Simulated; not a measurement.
Input

```yaml
crystal:
  lattice:
    - [2.7665552863, 0.0, 0.0]
    - [-1.3832776431, 2.3959071589, 0.0]
    - [0.0, 0.0, 4.6493912473]
  atoms:
    - { symbol: Pd, position: [0.3333333333, 0.6666666667, 0.25], spin: 0.5 }
    - { symbol: Pd, position: [0.6666666667, 0.3333333333, 0.75], spin: -0.5 }
hamiltonian:
  xc: pbe
  pseudopotentials:
    kind: paw
    paw:
      Pd: "pseudopotentials/Pd.paw"
basis:
  ecutwfc: 420
  fft_grid_basis: typed
kpoints:
  mp_grid: { grid: [21, 21, 11], shift: [0, 0, 0] }
magnetization:
  spin_polarized: true
scf:
  occupations: { method: fermi_dirac, width: 0.05 }
```

Terminal output

```
Engine: dft, x86_64-unknown-linux-gnu
Pseudopotentials: kind: paw
Pseudopotential: Pd, paw, valence charge 18, recommended cutoff 420 eV (normal) 
Functional definition: PBE
  parameter kappa = 0.804
  parameter beta = 0.06672455060314922
  exchange = pbe_x(kappa = kappa, mu = beta*pi^2/3)
  correlation = pbe_c(beta = beta)
Crystal: 2 atoms, lattice volume = 30.818 Å³
Basis set: ecut = 420 eV, 603 PW (Γ)
Bands: 23, of which v1, the nominal top of the filled ones, is band 18 counted from 1 (17 counted from 0)
Symmetry: 12 space group operations
Space group: P-6m2 (ITA 187), of the structure as read, at distance tolerance 3.1e-5 Å
Magnetic group: BNS 194.267 (UNI 1497), of the structure as read, at distance tolerance 3.1e-5 Å
k-points: 288 of 4851 (time reversal used)
Non-local potential: Pd, projectors of the file, l = 0: 2, l = 1: 2, l = 2: 2, l = 3: 1
PAW form: soft (Blöchl's): semilocal exchange-correlation on the pseudo side does not see the compensation charge
PAW one-centre angular grid: Pd, 590 points (default); XC on 64 Gauss nodes
Initial density: superposition of atomic densities (chi_scale 0.1, normalization cell)
Starting moments: Σ|m| = 1 μB on 2 of 2 sites
Starting magnetic order: antiferromagnet; an inversion exchanges its spin sublattices: spin-degenerate at every k-point
Initial wavefunctions: pseudopotential atomic-orbital guess
Functional: x = pbe(κ = 0.804, μ = 0.2195149727645171), c = pbe(β = 0.06672455060314922)
SCF iter   1: F=—  HF=-13947.457752 eV  |F-HF|=—  |Δ(HF+E_count)|=         —  Δρ=7.88e-2 (↑7.88e-2 ↓7.88e-2)  dr2=7.20e0  dr2_m=1.41e-1  M=0.000 μB ∫|m|=0.384 μB  β_m=0.30  ethr=3.10e-3  ⟨swp⟩=5.2  Hψ=56007  notcnv=0
spin=Collinear: Kerker preconditioning applied to the charge; magnetization (m = ρ↑ − ρ↓) channel mixes plain (no charge-response kernel on spin).
SCF iter   2: F=—  HF=-13946.218069 eV  |F-HF|=—  |Δ(HF+E_count)|=    1.24e0  Δρ=4.69e-2 (↑4.69e-2 ↓4.69e-2)  dr2=2.40e0  dr2_m=8.32e-2  M=0.000 μB ∫|m|=0.338 μB  β_m=0.30  ethr=3.10e-3  ⟨swp⟩=2.4  Hψ=26451  notcnv=0  defer=190
SCF iter   3: F=—  HF=-13945.629795 eV  |F-HF|=—  |Δ(HF+E_count)|=   5.88e-1  Δρ=1.96e-2 (↑1.96e-2 ↓1.96e-2)  dr2=1.06e-1  dr2_m=4.96e-2  M=-0.000 μB ∫|m|=0.298 μB  β_m=0.30  ethr=3.10e-3  ⟨swp⟩=2.2  Hψ=21745  notcnv=0  defer=190
SCF iter   4: F=—  HF=-13945.639026 eV  |F-HF|=—  |Δ(HF+E_count)|=   9.23e-3  Δρ=1.10e-2 (↑1.10e-2 ↓1.10e-2)  dr2=3.99e-3  dr2_m=3.25e-2  M=0.000 μB ∫|m|=0.257 μB  β_m=0.30  ethr=2.94e-4  ⟨swp⟩=2.0  Hψ=29726  notcnv=0  defer=228
SCF iter   5: F=—  HF=-13945.644315 eV  |F-HF|=—  |Δ(HF+E_count)|=   5.29e-3  Δρ=8.88e-3 (↑8.88e-3 ↓8.88e-3)  dr2=1.33e-3  dr2_m=2.14e-2  M=0.000 μB ∫|m|=0.224 μB  β_m=0.30  ethr=1.11e-5  ⟨swp⟩=2.1  Hψ=19095  notcnv=0  defer=228
...
SCF iter   1: F=—  HF=-13945.656411 eV  |F-HF|=—  |Δ(HF+E_count)|=         —  Δρ=9.08e-7 (↑5.06e-7 ↓9.08e-7)  dr2=3.81e-10  dr2_m=4.39e-11  M=0.611 μB ∫|m|=0.648 μB  β_m=0.30  ethr=1.06e-12  ⟨swp⟩=2.4  Hψ=63476  notcnv=0
spin=Collinear: Kerker preconditioning applied to the charge; magnetization (m = ρ↑ − ρ↓) channel mixes plain (no charge-response kernel on spin).
SCF iter   2: F=-13945.656411 eV  HF=-13945.656411 eV  |F-HF|=6.73e-11  |Δ(HF+E_count)|=  4.37e-11  Δρ=5.86e-7 (↑4.03e-7 ↓5.86e-7)  dr2=1.05e-10  dr2_m=3.95e-11  M=0.611 μB ∫|m|=0.648 μB  ethr=1.06e-12  ⟨swp⟩=2.4  Hψ=26578  notcnv=0
SCF 3 converged in 2 iterations: F = -13945.656411 eV  dr2 = 1.05e-10
WARN: the starting moments were not kept: 1 of 2 ended reversed and 1 kept their direction, counting a site from 0.1 of the cell's largest site moment. The largest reversed, site 1 (counted from 0, in the order of the report's site_moments_mub), started with -0.5 μB and closes at +3.1e-1 μB in its sphere. The starting moments cancel, and the net magnetisation is 6.2e-1 μB in size, over 0.1 of its absolute magnetisation of 6.4e-1 μB. The SCF closed on another magnetic arrangement than the starting moments describe; that does not show which of the two is lower. This SCF took its magnetisation from a saved state (the deck's checkpoint.read, a session's seed or a resume), or from the single point or search that the run made first, and not from the starting moments. Where the run's atoms have moved since that state, how it is taken is a key of its own (checkpoint.density_extrapolation: follow_atoms, where typed, takes the whole of its magnetisation to them with its atoms, but for some exceptions; the density_extrapolation keyword of a session's seed is the same key). To be rid of a resumed run's state, run its deck in a fresh run directory. To be rid of the state of a single point that the run made first, give starting moments in the input or, where a deck that gives them still makes one, type scf.lower_state_search: off. To try another start, run it without that state.
SCF converged after 2 iterations
Magnetization: 0.6110 μB (18.3055 up, 17.6945 down)
Absolute magnetization: 0.6483 μB (∫|ρ↑−ρ↓|, with the PAW one-centre terms)
Spin contamination: 0.0017 ħ² per cell (⟨S²⟩ above its minimum at these occupations)
Per-site moments (μB) at R_I (Å): [(0.313472816458643, 1.141204055596385), (0.31347378678391746, 1.141204055596385)]
Free energy (F): -13945.656411 eV
Harris-Foulkes:  -13945.656411 eV  (|F-HF|=6.73e-11)
Internal energy: -13945.620637 eV  (E = F + TS)
E sigma→0 (E₀):  -13945.638524 eV
Entropy (-TS):   -0.035775 eV (-17.887 meV/atom)
Fermi energy:    18.703450 eV
--- Per-component energies (eV) ---
  E_band       = -307.687894
  E_kinetic    = 1026.274210
  E_local      = -3622.432968  (includes V_loc(G=0)·N_el)
  E_nonlocal   = 434.652391
  E_hartree    = 1467.637231
  E_xc         = -336.844994
  E_vxc        = -422.557796  (∫ρ·V_xc dr)
  E_paw        = -7500.538922  (= ΣΔE_a)
  E_vpaw       = -658.898251  (= ΣTr[D̂ρ^β])
  E_aug_tail   = 0.000409  (compensation charges beyond the density's cutoff)
  E_ewald      = -5414.367993
  E_smearing   = -0.035775  (= −TS)
  E_closure    = -0.000000  (closes the sum)
  Σ components = -13945.656411   (vs F -13945.656411, Δ=0.00e0)
--- Band table (eV; the first three rows and the last of 576) ---
  k-point 0 ↑: bands = ["-65.4211", "-65.3824", "-31.2405", "-31.0192", "-31.0192", "-30.9767", "-30.9767", "-30.9189", "11.8485", "13.6081", "15.7547", "16.0075", "16.0075", "16.3227", "16.3227", "17.0595", "17.0595", "18.3517", "18.3517", "19.5462", "25.1585", "35.7011", "37.0145"]
  k-point 1 ↑: bands = ["-65.4203", "-65.3832", "-31.2341", "-31.0184", "-31.0184", "-30.9776", "-30.9776", "-30.9255", "11.9178", "13.6198", "15.7373", "15.9924", "15.9924", "16.3024", "16.3024", "17.1089", "17.1089", "18.3423", "18.3423", "19.2060", "25.6052", "35.5327", "37.1343"]
  k-point 2 ↑: bands = ["-65.4180", "-65.3855", "-31.2153", "-31.0159", "-31.0159", "-30.9801", "-30.9801", "-30.9449", "12.1205", "13.6489", "15.6920", "15.9599", "15.9599", "16.2469", "16.2469", "17.2412", "17.2412", "18.3103", "18.3103", "18.4196", "26.7120", "35.1886", "37.2161"]
  k-point 287 ↓: bands = ["-65.1081", "-65.1081", "-30.9782", "-30.9781", "-30.9430", "-30.9304", "-30.7485", "-30.7485", "14.9683", "14.9683", "15.2682", "15.4426", "16.1452", "16.1452", "17.0215", "17.1603", "18.6474", "18.6474", "25.5669", "25.5669", "26.9423", "27.6716", "27.9118"]
```

The run behind this (2 atoms in its input) needed 5.3 min (wall time) on one thread (processor not recorded). The program was a development build.
